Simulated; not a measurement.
## LaOF under several functionals and dispersion corrections (calculated)

Starting cell:

```
CELL_PARAMETERS angstrom
4.01944 0.00000 0.00000
0.00000 4.01944 0.00000
0.00000 0.00000 6.02030
ATOMIC_POSITIONS crystal
La 0.50000 0.00000 0.20605
La 0.00000 0.50000 0.79395
O 0.00000 0.00000 0.00000
O 0.50000 0.50000 0.00000
F 0.50000 0.00000 0.60972
F 0.00000 0.50000 0.39028
```

Plane waves and PAW, scalar-relativistic (no spin–orbit coupling), 6×6×4 k-mesh. No spin polarisation. In the setting of the table the starting cell (space group P4/nmm) has 4.019 × 4.019 × 6.020 Å. Each functional was followed to zero pressure with shape and atoms relaxed, then fitted over four more volumes within ±4 % of it.

Q: Order the functionals by equilibrium volume, smallest first.
A. revPBE + D3(BJ)
B. RPBE + D4
C. LDA

A: C (14.94 Å³/atom), A (16.07 Å³/atom), B (16.20 Å³/atom).

Q: What are the cells and stiffnesses?

A: 
```json
{"functional": "RPBE + D4", "V0 (Å³/atom)": "16.20", "cell": "4.017 × 4.017 × 6.024 Å", "B0 (GPa)": "73", "B′ from the pressures": "–", "gap on the mesh": "4.51 eV", "cutoff (eV)": "420"}
{"functional": "LDA", "V0 (Å³/atom)": "14.94", "cell": "3.885 × 3.885 × 5.939 Å", "B0 (GPa)": "93", "B′ from the pressures": "5.3", "gap on the mesh": "4.07 eV", "cutoff (eV)": "420"}
{"functional": "revPBE + D3(BJ)", "V0 (Å³/atom)": "16.07", "cell": "4.003 × 4.003 × 6.015 Å", "B0 (GPa)": "74", "B′ from the pressures": "5.2", "gap on the mesh": "4.44 eV", "cutoff (eV)": "420"}
```

The volumes span 8.5 %, from LDA to RPBE + D4, and the stiffness falls as the cell grows. B′ is left blank where a third-order fit to these five points leaves it in doubt.

Caveats: gaps at these levels are rough, and mostly too small; the cell was built on a prototype listed for this compound, which may not be its ambient form.

Points behind the fit for revPBE + D3(BJ):

```
V (Å³/atom)  E − Emin (meV/atom)  P (GPa)
     15.419                 6.78     3.45
     15.741                 1.70     1.66
     16.062                 0.00     0.07
     16.383                 1.33    -1.35
     16.704                 5.27    -2.57
```

Timing: 18 of the runs behind this (inputs of 6 atoms) took 2.1 to 9.3 s of wall time each (median 8 s), on 8 threads of Arm Neoverse V1. Launch command: `dft run input.yaml --threads 8 --pin off --max-ram 12288MiB --backend cpu --events-out ev --progress --plain --runs-dir out`. The hosts were shared, so the times are rough. The program was a development build.
